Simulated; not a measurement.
Input

```yaml
crystal:
  lattice:
    - [0.0, 3.0382730146, 3.0382730146]
    - [3.0382730146, 0.0, 3.0382730146]
    - [3.0382730146, 3.0382730146, 0.0]
  atoms:
    - { symbol: Sr, position: [0.0, 0.0, 0.0] }
hamiltonian:
  xc: rpbe
  pseudopotentials:
    kind: paw
    paw:
      Sr: "pseudopotentials/Sr.paw"
basis:
  ecutwfc: 420
  fft_grid_basis: typed
kpoints:
  mp_grid: { grid: [15, 15, 15], shift: [0, 0, 0] }
magnetization:
  spin_polarized: false
scf:
  occupations: { method: fermi_dirac, width: 0.1 }
output:
  stress: true
```

Output

```
Engine: dft, aarch64-unknown-linux-gnu
Pseudopotentials: kind: paw
Pseudopotential: Sr, paw, valence charge 10, recommended cutoff 420 eV (normal) 
Functional definition: RPBE
  parameter kappa = 0.804
  parameter beta = 0.06672455060314922
  exchange = rpbe_x(kappa = kappa, mu = beta*pi^2/3)
  correlation = pbe_c(beta = beta)
Crystal: 1 atoms, lattice volume = 56.093 Å³
Basis set: ecut = 420 eV, 1067 PW (Γ)
Bands: 9, of which v1, the nominal top of the filled ones, is band 5 counted from 1 (4 counted from 0)
Symmetry: 48 space group operations
Space group: Fm-3m (ITA 225), of the structure as read, at distance tolerance 3.8e-5 Å
k-points: 120 of 3375
Non-local potential: Sr, projectors of the file, l = 0: 3, l = 1: 2, l = 2: 2
PAW form: soft (Blöchl's): semilocal exchange-correlation on the pseudo side does not see the compensation charge
PAW frozen core: Sr, regenerated for the run's functional, and the local potential with it (the file was generated under x = pbe(κ = 0.804, μ = 0.2195149727645171), c = pbe(β = 0.06672455060314922))
PAW one-centre angular grid: Sr, 110 points (default); XC on 64 Gauss nodes
Initial density: superposition of atomic densities (neutral atoms: chi_scale 0, normalization atom), corrected by the library's trained network
Initial wavefunctions: pseudopotential atomic-orbital guess
Functional: x = rpbe, c = pbe(β = 0.06672455060314922)
SCF iter   1: F=—  HF=-3551.043974 eV  |F-HF|=—  |Δ(HF+E_count)|=         —  Δρ=1.66e-3  dr2=1.62e-3  ethr=1.77e-3  ⟨swp⟩=6.7  Hψ=9450  notcnv=0
SCF iter   2: F=—  HF=-3551.045161 eV  |F-HF|=—  |Δ(HF+E_count)|=   1.19e-3  Δρ=1.18e-3  dr2=8.84e-4  ethr=1.62e-5  ⟨swp⟩=2.3  Hψ=2505  notcnv=0
SCF iter   3: F=—  HF=-3551.045537 eV  |F-HF|=—  |Δ(HF+E_count)|=   3.76e-4  Δρ=2.88e-4  dr2=8.09e-5  ethr=8.84e-6  ⟨swp⟩=1.9  Hψ=1193  notcnv=0
SCF iter   4: F=—  HF=-3551.045519 eV  |F-HF|=—  |Δ(HF+E_count)|=   1.71e-5  Δρ=1.95e-4  dr2=6.73e-6  ethr=8.09e-7  ⟨swp⟩=2.2  Hψ=1586  notcnv=0
SCF iter   5: F=—  HF=-3551.045521 eV  |F-HF|=—  |Δ(HF+E_count)|=   1.81e-6  Δρ=6.68e-5  dr2=8.01e-7  ethr=6.73e-8  ⟨swp⟩=2.4  Hψ=1535  notcnv=0
SCF iter   6: F=-3551.045521 eV  HF=-3551.045521 eV  |F-HF|=2.16e-8  |Δ(HF+E_count)|=   1.34e-7  Δρ=2.10e-5  dr2=7.98e-8  ethr=1.00e-9  ⟨swp⟩=3.9  Hψ=4024  notcnv=0
SCF 1 converged in 6 iterations: F = -3551.045521 eV  dr2 = 7.98e-8
SCF converged after 6 iterations
Free energy (F): -3551.045521 eV
Harris-Foulkes:  -3551.045521 eV  (|F-HF|=2.16e-8)
Internal energy: -3551.002213 eV  (E = F + TS)
E sigma→0 (E₀):  -3551.023867 eV
Entropy (-TS):   -0.043308 eV (-43.308 meV/atom)
Fermi energy:    5.012314 eV
--- Per-component energies (eV) ---
  E_band       = -137.270702
  E_kinetic    = 241.561198
  E_local      = -775.405832  (includes V_loc(G=0)·N_el)
  E_nonlocal   = 201.749006
  E_hartree    = 197.073193
  E_xc         = -171.836573
  E_vxc        = -159.352544  (∫ρ·V_xc dr)
  E_paw        = -2700.836891  (= ΣΔE_a)
  E_vpaw       = -39.966551  (= ΣTr[D̂ρ^β])
  E_aug_tail   = -0.000001  (compensation charges beyond the density's cutoff)
  E_ewald      = -543.239433
  E_core_change = -0.066880  (= ΣΔE_core)
  E_smearing   = -0.043308  (= −TS)
  E_closure    = -0.000000  (closes the sum)
  Σ components = -3551.045521   (vs F -3551.045521, Δ=0.00e0)
--- Stress (GPa, compression-positive) ---
        0.486173       0.000000       0.000000
        0.000000       0.486173       0.000000
        0.000000      -0.000000       0.486173
  P = ⅓ Tr σ = 0.4862 GPa (4.862 kbar)
```

A run of the RPBE equation of state behind this needed 1.5 s of wall time on 4 threads (processor not recorded). The program was a development build.
